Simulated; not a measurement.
Computed with DFT PBE, scalar-relativistic, plane waves, PAW. Plane waves to 420 eV, an 8×8×8 mesh through Γ for the 8-atom cell and 0.02 eV Gaussian smearing; no spin polarisation.

The zero of energy is the elements' standard structures at the same level; no fitted shifts are applied. The references include black phosphorus.

Question: Find a candidate tetragonal semiconductor with formula AlB3P4, with a gap near 0.9 eV, a formation energy near −0.28 eV/atom and a density near 2.75 g/cm³, in a cell of 8 atoms.

Answer: AlB3P4, space group I-42m (No. 121). Al has 4 P at 2.28 Å; B on a site of symmetry -42m is surrounded by 4 P at 1.99 Å; B on a site of symmetry -4 has 4 P at 2.04 Å; around P lie 3 B at 1.99–2.04 Å and 1 Al at 2.28 Å.

```
Al B P
1.0
    -2.40506    2.40506    4.78072
     2.40506   -2.40506    4.78072
     2.40506    2.40506   -4.78072
Al B P
1 3 4
Direct
  0.00000 0.00000 0.00000
  0.50000 0.50000 0.00000
  0.25000 0.75000 0.50000
  0.75000 0.25000 0.50000
  0.58819 0.58819 0.44551
  0.14269 0.14269 0.55449
  0.85731 0.41181 0.00000
  0.41181 0.85731 0.00000
```

| Property | Result |
| --- | --- |
| Volume per atom | 13.83 Å³ |
| Density | 2.75 g/cm³ |
| Energy over the elements | −0.284 eV/atom |
| Gap on the 8×8×8 mesh of the 8-atom cell | 0.92 eV |

The structure comes from a generated guess, relaxed at this level; another structure or a mixture of phases may lie lower. The answer needn't be unique; the calculation gave this one.

Kohn–Sham gaps at this level usually fall short of measured ones. The reference form of P is held partly by dispersion forces, which this level lacks. A structure relaxed within its symmetry needn't be a true minimum. Another cell of AlB3P4 relaxed alike, in P-4m2, lies 21 meV/atom lower, so this cell isn't the stable form at this level.

Wall-clock times with 8 atoms in the input, where recorded: PBE single point, 7.1 s; PBE cell relaxation (3 runs), 33 to 71 s each. They ran on one thread of Intel Xeon at 2.7 GHz. Launch command: `dft run input.yaml --threads 1 --pin off --max-ram 2560MiB --backend cpu --events-out ev --progress --plain --runs-dir out`. This isn't a like-for-like benchmark. The hosts were shared with other jobs. The program was a development build.
